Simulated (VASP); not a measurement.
# Al2GaN3 (Cmc2_1) in VASP: phonons with PBE

Aim: the phonons of Al2GaN3 with PBE.

Everything below comes from runs of VASP 6.6.1. Logs are shortened: lines on timing, memory, paths and dates and some standing lists are left out, and cuts for length are marked.

### 1 The crystal as given

The structure is orthorhombic, space group Cmc2_1 (No. 36). Conventional cell: a = 9.470 Å, b = 5.465 Å, c = 5.102 Å, α = 90.00°, β = 90.00°, γ = 90.00°. Al (site symmetry 1) is surrounded by 4 N at 1.90 to 1.91 Å. Ga (site symmetry m) is surrounded by 4 N at 1.97 to 1.98 Å. Around N (site symmetry 1) lie 3 Al at 1.90 to 1.91 Å and 1 Ga at 1.97 Å. N (site symmetry m) has 2 Al at 1.90 Å and 2 Ga at 1.97 to 1.98 Å as nearest neighbours.

The cell was built by a generator and needn't be a form met in nature.

### 2 Phonons, PBE

File POSCAR:

```
Al2GaN3
1.0
    4.7350300000     -2.7324000000      0.0000000000
    4.7350300000      2.7324000000      0.0000000000
    0.0000000000      0.0000000000      5.1019400000
Al Ga N
4 2 6
Direct
    0.8334810000      0.5022990000      0.0003630000
    0.4977010000      0.1665190000      0.0003630000
    0.5022990000      0.8334810000      0.5003630000
    0.1665190000      0.4977010000      0.5003630000
    0.1690180000      0.8309820000      0.0007250000
    0.8309820000      0.1690180000      0.5007250000
    0.1666850000      0.4906090000      0.8749670000
    0.5093910000      0.8333150000      0.8749670000
    0.8242200000      0.1757800000      0.8887560000
    0.1757800000      0.8242200000      0.3887560000
    0.4906090000      0.1666850000      0.3749670000
    0.8333150000      0.5093910000      0.3749670000
```

File INCAR.step1:

```
SYSTEM = Al2GaN3
PREC     = Accurate       ! precision mode
ENCUT    = 520            ! plane-wave cutoff, eV
EDIFF    = 1E-8           ! SCF threshold, eV
ISMEAR   = 0              ! smearing method
SIGMA    = 0.03           ! smearing width, eV
LREAL    = .False.        ! projectors in reciprocal space
LASPH    = .True.         ! aspherical terms in the spheres
NELM     = 100            ! most SCF steps
ALGO     = Normal         ! electronic algorithm
ISIF     = 3              ! what is computed and relaxed
LWAVE    = .False.        ! write WAVECAR
LCHARG   = .False.        ! write CHGCAR
GGA      = PE             ! functional
KPAR     = 4            
IBRION   = 2              ! ionic algorithm
NSW      = 40             ! ionic steps
EDIFFG   = -0.002         ! ionic threshold
```

File INCAR.step2:

```
SYSTEM = Al2GaN3
PREC     = Accurate       ! precision mode
ENCUT    = 520            ! plane-wave cutoff, eV
EDIFF    = 1E-8           ! SCF threshold, eV
ISMEAR   = 0              ! smearing method
SIGMA    = 0.03           ! smearing width, eV
LREAL    = .False.        ! projectors in reciprocal space
LASPH    = .True.         ! aspherical terms in the spheres
NELM     = 100            ! most SCF steps
ALGO     = Normal         ! electronic algorithm
ISIF     = 2              ! what is computed and relaxed
LWAVE    = .False.        ! write WAVECAR
LCHARG   = .False.        ! write CHGCAR
GGA      = PE             ! functional
KPAR     = 4            
IBRION   = 6              ! ionic algorithm
NFREE    = 2            
POTIM    = 0.015          ! step
NSW      = 1              ! ionic steps
```

File KPOINTS:

```
Automatic mesh
0
Gamma
  6 6 6
  0 0 0
```

Potentials or basis: VASP PAW PBE potentials, release 64 (Al, Ga_d, N).

On the command line:

```console
$ cat potpaw_PBE.64/Al/POTCAR potpaw_PBE.64/Ga_d/POTCAR potpaw_PBE.64/N/POTCAR > POTCAR
$ cp INCAR.step1 INCAR
$ mpirun -np 4 vasp_std > vasp.out
$ cp CONTCAR POSCAR
$ cp INCAR.step2 INCAR
$ mpirun -np 4 vasp_std > vasp.out
```

OUTCAR:

```text
SYSTEM = Al2GaN3
   PREC = Accurate
   ENCUT = 520
   EDIFF = 1E-8
   ISMEAR = 0
   LREAL = .False.
   LASPH = .True.
   NELM = 100
   ISIF = 2
   GGA = PE
   IBRION = 6
   NFREE = 2
   POTIM = 0.015
   NSW = 1

 ion  position               nearest neighbor table
   1  0.834  0.502  0.000-   9 1.90   8 1.90   7 1.90  12 1.91   4 3.13   4 3.13   3 3.13   3 3.13
                             6 3.14   6 3.14   2 3.14   2 3.14   2 3.18
   2  0.498  0.166  0.000-   9 1.90   7 1.90   8 1.90  11 1.91   3 3.13   3 3.13   4 3.13   4 3.13
                             6 3.14   6 3.14   1 3.14   1 3.14   1 3.18
   3  0.502  0.834  0.500-  10 1.90  12 1.90  11 1.90   8 1.91   2 3.13   2 3.13   1 3.13   1 3.13
                             5 3.14   5 3.14   4 3.14   4 3.14   4 3.18
   4  0.166  0.498  0.500-  10 1.90  11 1.90  12 1.90   7 1.91   1 3.13   1 3.13   2 3.13   2 3.13
                             5 3.14   5 3.14   3 3.14   3 3.14   3 3.18
   5  0.169  0.831  0.001-   9 1.97   8 1.97   7 1.97  10 1.98   3 3.14   4 3.14   3 3.14   4 3.14

   6  0.831  0.169  0.501-  10 1.97  11 1.97  12 1.97   9 1.98   1 3.14   2 3.14   1 3.14   2 3.14

   7  0.167  0.491  0.875-   2 1.90   1 1.90   4 1.91   5 1.97
   8  0.509  0.833  0.875-   1 1.90   2 1.90   3 1.91   5 1.97
   9  0.824  0.176  0.889-   1 1.90   2 1.90   5 1.97   6 1.98
  10  0.176  0.824  0.389-   3 1.90   4 1.90   6 1.97   5 1.98
  11  0.491  0.167  0.375-   4 1.90   3 1.90   2 1.91   6 1.97
  12  0.833  0.509  0.375-   3 1.90   4 1.90   1 1.91   6 1.97

  LATTYP: Found a base centered orthorhombic cell.
 ALAT       =     5.4649879783
 B/A-ratio  =     1.7328623352
 C/A-ratio  =     0.9335797996

  Lattice vectors:

 A1 = (  -4.7350359150,  -2.7324939891,   0.0000000000)
 A2 = (   4.7350359150,  -2.7324939891,   0.0000000000)
 A3 = (   0.0000000000,   0.0000000000,   5.1020023816)

Analysis of symmetry for initial positions (statically):
=====================================================================
 Subroutine PRICEL returns:
 Original cell was already a primitive cell.

 Routine SETGRP: Setting up the symmetry group for a
 base centered orthorhombic supercell.

 Subroutine GETGRP returns: Found  4 space group operations
 (whereof  2 operations were pure point group operations)
 out of a pool of  8 trial point group operations.

The static configuration has the point symmetry C_1h.
 The point group associated with its full space group is C_2v.

Analysis of symmetry for dynamics (positions and initial velocities):
=====================================================================
 Subroutine PRICEL returns:
 Original cell was already a primitive cell.

 Routine SETGRP: Setting up the symmetry group for a
 base centered orthorhombic supercell.

 Subroutine GETGRP returns: Found  4 space group operations
 (whereof  2 operations were pure point group operations)
 out of a pool of  8 trial point group operations.

The dynamic configuration has the point symmetry C_1h.
 The point group associated with its full space group is C_2v.

 Subroutine INISYM returns: Found  4 space group operations
 (whereof  2 operations are pure point group operations),
 and found     1 'primitive' translations

----------------------------------------------------------------------------------------

                                     Primitive cell

  volume of cell :     132.0241

  direct lattice vectors                    reciprocal lattice vectors
     4.735035915 -2.732493989  0.000000000     0.105595820 -0.182983019  0.000000000
     4.735035915  2.732493989  0.000000000     0.105595820  0.182983019  0.000000000
     0.000000000  0.000000000  5.102002382     0.000000000  0.000000000  0.196001477
[... 117 lines left out ...]
   EMIN   =  10.00;   EMAX   =-10.00  energy-range for DOS
   EFERMI =   0.00;   METHOD = LEGACY
   ISMEAR =     0;   SIGMA  =   0.03  broadening in eV -4-tet -1-fermi 0-gaus
   EFERMI_NEDOS =   21; number of points for ismear=-14 and -15
   IALGO  =     38    algorithm
   IMIX   =      4    mixing-type and parameters
     AMIX     =   0.40;   BMIX     =  1.00
     AMIX_MAG =   1.60;   BMIX_MAG =  1.00
  volume/ion in A,a.u.               =      11.00        74.25
  Fermi-wavevector in a.u.,A,eV,Ry     =   1.312281  2.479851 23.430331  1.722081
  Thomas-Fermi vector in A             =   2.442684
   LORBIT       =      0    0 simple, 1 ext, 2 COOP (PROOUT), +10 PAW based schemes
   GGA     = PE    functional components
   LHFCALC =     F    Hartree Fock is set to
   AEXX    =    0.0000 exact exchange contribution
   IVDW    =     0    specifies the selected vdW correction
   LEPSILON=     F    determine dielectric tensor
   LRPA    =     F    only Hartree local field effects (RPA)
 finite differences with symmetry
 non-spin polarized calculation
 Gauss-broadening in eV      SIGMA  =   0.03
  energy-cutoff  :      520.00
  volume of cell :      132.02
 maximum number of plane-waves:      3588
 NGX is ok and might be reduce to    42
   NGX = 21   NGY = 21   NGZ = 19

--------------------------------------- Ionic step        1  -------------------------------------------

 number of electron      68.0000022 magnetization

 Free energy of the ion-electron system (eV)
  ---------------------------------------------------
  ext. energy  EPLUGINS =         0.00000000
  ---------------------------------------------------
  free energy    TOTEN  =       -83.85931854 eV

  energy without entropy =      -83.85931854  energy(sigma->0) =      -83.85931854

------------------------ aborting loop because EDIFF is reached ----------------------------------------

  FORCE on cell =-STRESS in cart. coord.  units (eV):
  Direction    XX          YY          ZZ          XY          YZ          ZX
  --------------------------------------------------------------------------------------
  -------------------------------------------------------------------------------------
  Total       -0.0105487     -0.0092792     -0.0081867      0.0000000      0.0000000      0.0000000
  in kB       -0.1280137     -0.1126080     -0.0993497      0.0000000      0.0000000      0.0000000
  external PRESSURE =      -0.1133238 kB  Pullay stress =       0.0000000 kB
[... 119 lines left out ...]
  FREE ENERGIE OF THE ION-ELECTRON SYSTEM (eV)
  ---------------------------------------------------
  free  energy   TOTEN  =       -83.8571005089 eV

  energy  without entropy=      -83.8571005089  energy(sigma->0) =      -83.85710051

[... ionic steps 4 to 22 ...]

--------------------------------------- Ionic step       23  -------------------------------------------

 number of electron      68.0000023 magnetization

------------------------ aborting loop because EDIFF is reached ----------------------------------------
[... 87 lines left out ...]
--------------------------------------- Ionic step       25  -------------------------------------------

 number of electron      68.0000022 magnetization

 Free energy of the ion-electron system (eV)
  ---------------------------------------------------
  ext. energy  EPLUGINS =         0.00000000
  ---------------------------------------------------
  free energy    TOTEN  =       -83.85746280 eV

  energy without entropy =      -83.85746280  energy(sigma->0) =      -83.85746280

 E-fermi :   5.6859     XC(G=0): -11.0823

 val. band max:        5.5538898663   @ k =   0.0000   0.0000   0.0000
 cond. band min:       8.8077156364   @ k =   0.0000   0.0000   0.0000
 fundamental gap:      3.2538257700
 Fermi energy:         5.6859221910

 k-point     1 :       0.0000    0.0000    0.0000
  band No.  band energies     occupation
      1      -9.6647      2.00000
      2      -8.5722      2.00000
      3      -8.3161      2.00000
      4      -8.0973      2.00000
      5      -8.0850      2.00000
      6      -8.0039      2.00000
[... 1045 lines left out ...]
     40      12.5327      0.00000
     41      13.0464      0.00000

 [... further k-points ...]
[... 5 lines left out ...]
  --------------------------------------------------------------------------------------
  -------------------------------------------------------------------------------------
  Total       -0.0804070     -0.0554175      0.1339646      0.0000000      0.0014660      0.0000000
  in kB       -0.9757785     -0.6725191      1.6257262      0.0000000      0.0177910      0.0000000
  external PRESSURE =      -0.0075238 kB  Pullay stress =       0.0000000 kB
[... 27 lines left out ...]
  FREE ENERGIE OF THE ION-ELECTRON SYSTEM (eV)
  ---------------------------------------------------
  free  energy   TOTEN  =       -83.8574628002 eV

  energy  without entropy=      -83.8574628002  energy(sigma->0) =      -83.85746280

 INTERNAL STRAIN TENSORS FROM DISPLACED ATOMS
 ============================================

 INTERNAL STRAIN TENSOR FOR ION    1 for displacements in x,y,z  (eV/Angst):
          X           Y           Z          XY          YZ          ZX
  --------------------------------------------------------------------------------
  x    -1.13226     0.53198     0.08484    -8.02822     0.33893    -4.97024
  y    -7.90932     7.58026     0.08568     0.28558    -5.22975    -0.05336
  z    -5.01528    -5.41475    10.63825     0.32443     0.22767     0.43412
[... 8 lines left out ...]
 INTERNAL STRAIN TENSOR FOR ION   12 for displacements in x,y,z  (eV/Angst):
          X           Y           Z          XY          YZ          ZX
  --------------------------------------------------------------------------------
  x     0.79087     0.56775    -0.06014    -8.76050    -0.70659     4.70961
  y    -8.85063     9.56527    -0.06571     0.75144     5.60901    -0.73581
  z     4.86249     5.78376   -10.67805    -0.77174    -0.00676    -0.03524

 Eigenvectors and eigenvalues of the dynamical matrix
   1 f  =   21.168527 THz   133.005780 2PiTHz  706.106069 cm-1    87.545956 meV
   2 f  =   20.954351 THz   131.660069 2PiTHz  698.961905 cm-1    86.660192 meV
   3 f  =   20.834401 THz   130.906405 2PiTHz  694.960828 cm-1    86.164122 meV
   4 f  =   20.626029 THz   129.597162 2PiTHz  688.010267 cm-1    85.302363 meV
   5 f  =   20.521766 THz   128.942056 2PiTHz  684.532417 cm-1    84.871165 meV
   6 f  =   20.377480 THz   128.035485 2PiTHz  679.719577 cm-1    84.274449 meV
[... 25 lines left out ...]
  32 f  =    5.324492 THz    33.454769 2PiTHz  177.605932 cm-1    22.020319 meV
  33 f  =    5.225276 THz    32.831377 2PiTHz  174.296443 cm-1    21.609995 meV
  34 f/i=    0.003435 THz     0.021580 2PiTHz    0.114567 cm-1     0.014204 meV
  35 f/i=    0.003629 THz     0.022803 2PiTHz    0.121057 cm-1     0.015009 meV
  36 f/i=    0.005287 THz     0.033222 2PiTHz    0.176371 cm-1     0.021867 meV

 ELASTIC MODULI CONTR FROM IONIC RELAXATION (kBar)
 Direction    XX          YY          ZZ          XY          YZ          ZX
 --------------------------------------------------------------------------------
 XX        -581.5641    282.9389    305.3919     -0.0000     -0.0000      0.0000
 YY         282.9389   -587.5523    305.4691      0.0000      0.0000     -0.0000
 ZZ         305.3919    305.4691   -627.7761     -0.0000      0.0000      0.0000
 XY          -0.0000      0.0000     -0.0000   -433.1812      0.0000      0.0000
 YZ          -0.0000     -0.0000      0.0000      0.0000   -137.2726      0.0000
 ZX           0.0000     -0.0000      0.0000      0.0000      0.0000   -132.8177
 --------------------------------------------------------------------------------
```

Wall time 41 min (4 MPI ranks of Intel Xeon Platinum 8488C (Sapphire Rapids), shared host); peak memory 0.88 GiB.

What came out:

```
Highest phonon frequency at Γ, LO-TO splitting left out : 706 cm⁻¹
```

Phonon frequencies in cm⁻¹ (negative: imaginary):
| q point | frequencies |
| --- | --- |
| (0.000, 0.000, 0.000) | 0 0 0 174 178 224 246 276 301 306 336 347 351 409 421 440 447 492 548 570 574 580 593 619 624 631 641 643 647 677 680 685 688 695 699 706 |
